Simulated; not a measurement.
**Which arrangement of a defect in bixbyite In2O3 is lowest?**

Calculated with an electronic-structure code (density functional theory, PAW, plane waves); no spin–orbit coupling unless a column names it. Supercell VIn31O48, charge +2, a = 10.161 Å, b = 10.161 Å, c = 10.161 Å, α = 90.00°, β = 90.00°, γ = 90.00°, the single k point (¼, ¼, ¼) without its symmetry partners. All starts hold the same atoms, so total energies compare directly. Each was relaxed with PBEsol in a fixed cell; other functionals are single points on PBEsol atoms.

Starts (places in fractions of the cell):
- start 1: V started on an In site at (0.250, 0.250, 0.250)
- start 2: V started on an In site at (0.534, 0.500, 0.250)

Q: Which start is likely to end lowest, and by about how much?

A: PBEsol: start 2, by 0.42 eV over the next; HSE06: start 2, by 0.47 eV over the next.

| start | PBEsol energy above the lowest (eV) | HSE06 energy above the lowest (eV) | moment (μB; PBEsol, HSE06) | nearest atoms at the end (Å) |
| --- | --- | --- | --- | --- |
| start 1 | 0.42 | 0.47 | 0 (no spin) | O 1.78, O 1.78, O 1.78, O 2.11 |
| start 2 | 0.00 | 0.00 | 0 (no spin) | O 1.79, O 1.79, O 1.82, O 1.82 |

The functionals agree on the lowest. By HSE06 the Boltzmann weight of the second against the lowest is about 0.004 at 1000 K, before site counts and vibrations.

Nearest atoms count from the first placed atom, else from the first vacant site. Each end is a point of small forces, not tested as a minimum, and a lower structure may exist that no start reached.

Timing: 5 timed runs behind this (inputs of 80 atoms) needed 7.1 to 46 s of wall time each (median 14 s), on one NVIDIA GB200 or H100 GPU, with 4 to 8 threads of AMD EPYC 7R13 or Arm Neoverse V2. For example: PBEsol relaxation (2 runs), 7.1 to 14 s each; HSE06 single point (2 runs), 26 to 46 s each. This isn't a like-for-like benchmark. The hosts were shared, so the times are rough. The program was a development build.
